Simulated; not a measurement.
**Charge transition levels of Si started on a Ba site in cubic perovskite BaZrO3**

Supercell of 40 atoms (a = 8.362 Å, b = 8.362 Å, c = 8.362 Å, α = 90.00°, β = 90.00°, γ = 90.00°), the single k point (¼, ¼, ¼) without its symmetry partners, the program with PAW and plane waves, without spin–orbit coupling. Each charge state was relaxed with PBEsol; other functionals are single points on PBEsol atoms; where several starts ran, each row takes the lowest. The valence top and gap of the host come from its small cell on a dense mesh, with the band extrema sought between the mesh points, lined up by the mean potential. Energies hold the monopole and alignment terms (assumed dielectric constant 40) and put the Fermi level at the host's valence top.

PBEsol (host gap 3.17 eV):

| charge | energy less that of q = +2 (eV) | moment (μB) | nearest atoms to the placed atom or the middle of the vacant sites (Å) |
| --- | --- | --- | --- |
| +2 | 0.000 | 0 (no spin) | O 1.65, O 1.67, O 1.68, O 1.71, Zr 2.68, Zr 2.96 |
| +1 | 2.914 | 1.0 | O 1.70, O 1.70, O 1.70, Zr 2.66, O 3.11, O 3.21 |
| 0 | 4.364 | 0 (no spin) | O 1.83, O 1.84, O 1.84, Zr 2.75, O 3.27, O 3.29 |

Problem. Where do the PBEsol transition levels lie? A level (q/q′) is [E(q′) − E(q)]/(q − q′).

Solution. Among the charges computed, from the valence top: (+2/0) at 2.18 eV. The state +1 is never the lowest among those computed.

HSE06 (host gap 4.74 eV):

```csv
charge,energy less that of q = +2 (eV),moment (μB),nearest atoms to the placed atom or the middle of the vacant sites (Å)
+2,0.000,0 (no spin),"O 1.65, O 1.67, O 1.68, O 1.71, Zr 2.68, Zr 2.96"
+1,3.837,1.0,"O 1.70, O 1.70, O 1.70, Zr 2.66, O 3.11, O 3.21"
0,6.334,0 (no spin),"O 1.83, O 1.84, O 1.84, Zr 2.75, O 3.27, O 3.29"
```

Problem. Where do the HSE06 transition levels lie? A level (q/q′) is [E(q′) − E(q)]/(q − q′).

Solution. Among the charges computed, from the valence top: (+2/0) at 3.17 eV. The state +1 is never the lowest among those computed.

Problem. By HSE06 the formation energies against the elements at the valence top are -1.49 eV (q = +2), 2.35 eV (q = +1), 4.85 eV (q = 0). Which of these states is stable with the Fermi level 3.56 eV above the valence top?

Solution. E(q) + q·E_F gives 5.63 eV (q = +2), 5.91 eV (q = +1), 4.85 eV (q = 0), so q = 0 (charges beyond the list could lie lower).

The alignment term reaches 1.02 eV here, and the levels are uncertain by a good part of that.

The ideal cubic host may itself distort around the defect, which enters these energies.

Silicon on the Ba site acts as a deep two-electron donor with negative-U behaviour: among the computed states, both functionals favour +2 and neutral over two +1 centres. The geometry suggests why. In +2, four short Si–O distances fit Si(IV) in a silicate-like environment, far off the centre of the large Ba cage. The first added electron leaves only three short Si–O contacts, and its moment fits a Si dangling bond. The second lengthens these contacts to 1.83–1.84 Å, as expected for Si(II) with a lone pair. Pairing the electrons in this Si-centred orbital, together with the relaxation, probably outweighs their repulsion.

HSE06 moves the level from 2.18 to 3.17 eV, but it stays at a similar fraction of the wider gap, so much of the shift probably reflects a lower valence top. Electrons trapped this deeply would not make Si an effective source of n-type conduction; with the Fermi level low in the gap, the +2 state would instead compensate acceptors. Whether Si prefers the Ba site to the Zr site remains open.

Wall time of the runs: PBEsol single point (7 runs), 1.1 to 9.9 s each on 2 to 8 threads, plus one NVIDIA GB300 GPU for 2 of the runs; PBEsol relaxation (3 runs, 40 atoms), 17 to 96 s each on 7 to 8 threads, plus one NVIDIA GB200 GPU for one of the runs; HSE06 single point (10 runs), 3.9 s to 14 min each on 2 to 8 threads, plus one NVIDIA GB200 or GB300 GPU for 2 of the runs. They ran on 2 to 8 threads of Arm Neoverse V2 (where recorded), plus one NVIDIA GB200 or GB300 GPU for 5 of the runs. The times give a sense of scale, and aren't a controlled comparison. Some machines were shared, and the program was a development build.
